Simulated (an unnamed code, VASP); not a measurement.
**One calculation of CsI, two programs**

Contents of INCAR:

```
PREC     = Accurate       # precision mode
ENCUT    = 520            # plane-wave cutoff, eV
EDIFF    = 1E-7           # SCF threshold, eV
ISMEAR   = 0              # smearing method
SIGMA    = 0.001          # smearing width, eV
LREAL    = False          # projectors in reciprocal space
LASPH    = True           # aspherical terms in the spheres
NELM     = 100            # most SCF steps
ALGO     = Normal         # electronic algorithm
ISIF     = 2              # what is computed and relaxed
LWAVE    = False          # write WAVECAR
LCHARG   = False          # write CHGCAR
GGA      = PE             # functional
NBANDS   = 15             # bands
```

Contents of KPOINTS:

```
Automatic mesh
0
Gamma
  4 4 4
```

File POSCAR:

```
CsI
1.0
    0.0000000000      3.8932108931      3.8932108931
    3.8932108931      0.0000000000      3.8932108931
    3.8932108931      3.8932108931      0.0000000000
Cs I
1 1
Direct
    0.0000000000      0.0000000000      0.0000000000
    0.5000000000      0.5000000000      0.5000000000
```

Input for the unnamed code:

```yaml
crystal:
  lattice:
    - [0.0, 3.8932108931, 3.8932108931]
    - [3.8932108931, 0.0, 3.8932108931]
    - [3.8932108931, 3.8932108931, 0.0]
  atoms:
    - { symbol: Cs, position: [0.0, 0.0, 0.0] }
    - { symbol: I, position: [0.5, 0.5, 0.5] }
kpoints:
  mp_grid: { grid: [4, 4, 4] }
hamiltonian:
  xc: pbe
scf:
  occupations: { method: gaussian, width: 0.001 }
  n_extra_bands: 4
output:
  forces: true
  stress: true
  eigenvalues: true
```

Alike in both runs: task single point; functional PBE; k mesh 4 × 4 × 4; occupations gaussian, width 0.001 eV; no spin polarisation.

|  | VASP | unnamed code |
| --- | --- | --- |
| version | VASP 6.6.1 | unnamed code |
| potentials or method | VASP PAW PBE potentials, release 64 (Cs_sv, I) | plane waves |
| plane-wave cutoff (eV) | 520 | 420 |
| valence electrons in the cell | 16 | 26 |

The unnamed code gave:

```
gap on the k mesh at the Fermi level (eV) : 3.92
pressure (GPa)                            : 0.2
```

Problem. Which values does VASP return?

Solution. gap on the k mesh at the Fermi level (eV): 3.91; pressure (GPa): 0.3.

The two sets of potentials don't hold the same shells in valence.

Caveats: spin-orbit coupling is left out, which moves the levels of the heavy elements. A hybrid or GW would open this gap; PBE tends to underestimate it.

Time and hardware:

|  | unnamed code | VASP |
| --- | --- | --- |
| wall time | 4.2 s | not given |
| run on | 4 threads | 1 core |
| processor | not recorded | Intel Xeon Platinum 8488C (Sapphire Rapids) |
| launch command | `dft run input.yaml --threads 4 --pin off --max-ram 3686MiB --backend cpu --events-out ev --progress --plain --runs-dir out` | `mpirun -np 1 vasp_std > vasp.out` |

Each run was timed once on a shared host, so it is rough. A run may also have computed things that aren't shown. The unnamed code was a development build. These times show the scale of the cost.
